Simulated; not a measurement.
All numbers below come from DFT PBE, scalar-relativistic, plane waves, PAW. Settings: cutoff 420 eV, Γ-centred meshes spaced at most about 0.3 Å⁻¹, and about 0.25 Å⁻¹ or finer for metals (2π included), Gaussian smearing. No spin polarisation.

These are static total energies at zero pressure.

Question: Which of these relaxed structures of TiAl₂N₃ is the lowest in energy?
A.

```
CELL_PARAMETERS angstrom
3.16415 0.00000 0.00000
-1.58208 2.74024 0.00000
0.00000 0.00000 15.56561
ATOMIC_POSITIONS crystal
Ti 0.66667 0.33333 0.83381
Ti 0.33333 0.66667 0.33381
Al 0.66667 0.33333 0.16299
Al 0.66667 0.33333 0.50291
Al 0.33333 0.66667 0.66299
Al 0.33333 0.66667 0.00291
N 0.66667 0.33333 0.28659
N 0.66667 0.33333 0.62701
N 0.66667 0.33333 0.96669
N 0.33333 0.66667 0.12701
N 0.33333 0.66667 0.46669
N 0.33333 0.66667 0.78659
```

B.

```
CELL_PARAMETERS angstrom
2.90590 0.00000 0.00000
-1.45295 2.51659 0.00000
0.00000 0.00000 7.26621
ATOMIC_POSITIONS crystal
Ti 0.00000 0.00000 0.50000
Al 0.66667 0.33333 0.83784
Al 0.33333 0.66667 0.16216
N 0.33333 0.66667 0.68133
N 0.66667 0.33333 0.31867
N 0.00000 0.00000 0.00000
```

Answer: B. The other, A, lies 29 meV/atom higher. Forms: B P-3m1; A P6_3mc. Counting N atoms around Al and Ti (those within 1.25 times the shortest such distance or 1.15 times the sum of covalent radii, 1.27 where that leaves under three): B has Ti 6, Al 6; A has Ti 4, Al 4. Both come from invented guesses.

For metals, differences of a few meV/atom aren't resolved. Cells relaxed within their symmetry can be saddle points. Some types were kept out of the candidates beforehand, so the set may lack a known form.
